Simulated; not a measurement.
Method: DFT PBE, scalar-relativistic, plane waves, PAW. Settings: cutoff 420 eV, Γ-centred meshes spaced at most about 0.3 Å⁻¹, and about 0.25 Å⁻¹ or finer for metals (2π included), Gaussian smearing. No spin polarisation.

All energies are static (0 K, no zero-point motion).

Two relaxed structures of Be2Re2Ge3P2:

A. Space group P-3m1 (No. 164), trigonal, a = 3.020 Å, c = 16.599 Å. Around Be lie 6 Ge at 2.45–2.47 Å and 6 Be at 3.02 Å; around Re lie 3 P at 2.39 Å, 3 Re at 2.83 Å and 6 Re at 3.02 Å; around Ge on a site of symmetry 3m lie 3 Be at 2.45 Å, 3 P at 2.72 Å and 6 Ge at 3.02 Å; Ge on a site of symmetry -3m has 6 Be at 2.47 Å and 6 Ge at 3.02 Å; P is surrounded by 3 Re at 2.39 Å, 3 Ge at 2.72 Å and 6 P at 3.02 Å.

B. Space group P-3m1 (No. 164), trigonal, a = 3.309 Å, c = 13.506 Å. Around Be lie 3 Be at 1.91 Å and 6 Re at 2.42–2.44 Å; Re is surrounded by 6 Be at 2.42–2.44 Å and 3 Ge at 2.63 Å; around Ge on a site of symmetry 3m lie 3 Re at 2.63 Å and 3 P at 2.65 Å; Ge on a site of symmetry -3m has 6 P at 2.50 Å; P is surrounded by 6 Ge at 2.50–2.65 Å.

Question: Which form is favoured at zero pressure, and by what margin per atom?

Answer: B is lower, by 45 meV/atom. A has space group P-3m1 (No. 164), 14.6 Å³/atom and no gap on its mesh; B has space group P-3m1 (No. 164), 14.2 Å³/atom and no gap. Counting Be, Ge or Re atoms around P (for each partner element, those within 1.25 times its shortest distance or 1.15 times the sum of covalent radii, where it is the nearest in units of that sum or under 1.3; a plus sign parts groups by distance over the sum of covalent radii), A has P 3+3 and B has P 6. Even the lower one lies +0.21 eV/atom against the reference forms of the elements (uncorrected), so neither is stable at this level. Both come from invented guesses.

These runs have no spin–orbit coupling, which can matter for Re. Cells relaxed within their symmetry can be saddle points.
